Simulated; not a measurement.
Computed with an electronic-structure code, DFT PBE, scalar-relativistic, plane waves, PAW. Cutoff 420 eV, Γ-centred meshes of about 0.25 Å⁻¹ or finer for metals and 0.3 Å⁻¹ for insulators (2π included), Gaussian smearing. Collinear spin where magnetic atoms keep a moment.

These are static total energies at zero pressure.

Compare these two cells of ScW, each relaxed at this level.

A. (ferromagnetic moments up to 0.2 μB)

```
Sc W
1.0
     3.20828    0.00000    0.00000
     0.00000    3.20828    0.00000
     0.00000    0.00000   15.54962
Sc W
4 4
Direct
  0.00000 0.50000 0.73608
  0.50000 0.00000 0.26392
  0.50000 0.00000 0.57178
  0.00000 0.50000 0.42822
  0.00000 0.50000 0.94679
  0.50000 0.00000 0.85099
  0.50000 0.00000 0.05321
  0.00000 0.50000 0.14901
```

B. (no moments)

```
Sc W
1.0
     1.64604   -2.35150    0.00000
     1.64604    2.35150    0.00000
     0.00000    0.00000   19.73879
Sc W
4 4
Direct
  0.25000 0.75000 0.28375
  0.75000 0.25000 0.43080
  0.75000 0.25000 0.71625
  0.25000 0.75000 0.56920
  0.75000 0.25000 0.94505
  0.25000 0.75000 0.83590
  0.25000 0.75000 0.05495
  0.75000 0.25000 0.16411
```

Question: Which would you expect to be lower, and how large is the difference?

Answer: A is lower, by 102 meV/atom. A has space group P4/nmm (No. 129), 20.0 Å³/atom and no gap on its mesh; B has space group Cmme (No. 67), 19.1 Å³/atom and no gap. Counting all near atoms (those within 1.25 times the shortest distance at each site; a plus sign parts nearer from farther groups; a slash parts the counts of unlike sites), A has Sc 12/4+9, W 13/8+6 and B has Sc 4+6/6+6, W 8+6. Their magnetic states differ too, which can make part of the margin. The lower one is the more open, so pressure narrows the difference. Even the lower one lies +0.09 eV/atom against the reference forms of the elements (uncorrected), so neither is stable at this level. In A, Sc on its first site is surrounded by 4 W at 2.89 Å, 4 Sc at 3.21 Å, 1 W at 3.28 Å and 4 Sc at 3.42 Å; around Sc on its second site lie 8 Sc at 3.18–3.21 Å and 4 Sc at 3.42 Å; W on its first site is surrounded by 8 W at 2.71–2.81 Å, 5 W at 3.14–3.21 Å and 1 Sc at 3.28 Å; 1 more site not described. In B, Sc on its first site is surrounded by 4 Sc at 2.87 Å, 2 W at 2.88 Å, 4 Sc at 3.29–3.34 Å, 2 W at 3.33 Å and 2 Sc at 3.74 Å; around Sc on its second site lie 4 Sc at 2.87 Å, 6 Sc at 3.19–3.34 Å and 4 Sc at 3.60–3.74 Å; W on its first site has 8 W at 2.71–2.87 Å and 6 W at 3.19–3.29 Å; 1 more site not described. Both come from trial cells of a structure search.

These runs have no spin–orbit coupling, which can matter for W. Another magnetic order may lie lower. Trial moments fell under 0.15 μB along the way in Cmme; another start might hold them. Cells relaxed within their symmetry can be saddle points.

Wall time of the runs, where recorded: PBE single point (8 atoms), 31 s on one thread; PBE cell relaxation (2 runs, 8 atoms), 4.8 to 11 min each on one thread; PBE phonon run, 10 min on 3 threads. They ran on Intel Xeon at 2.7 GHz. Launch command of the longest: `dft run input.yaml --threads 1 --pin off --max-ram 2560MiB --backend cpu --events-out ev --progress --plain --runs-dir out`. This isn't a like-for-like benchmark. The hosts were shared, so the times are rough. The program was a development build.
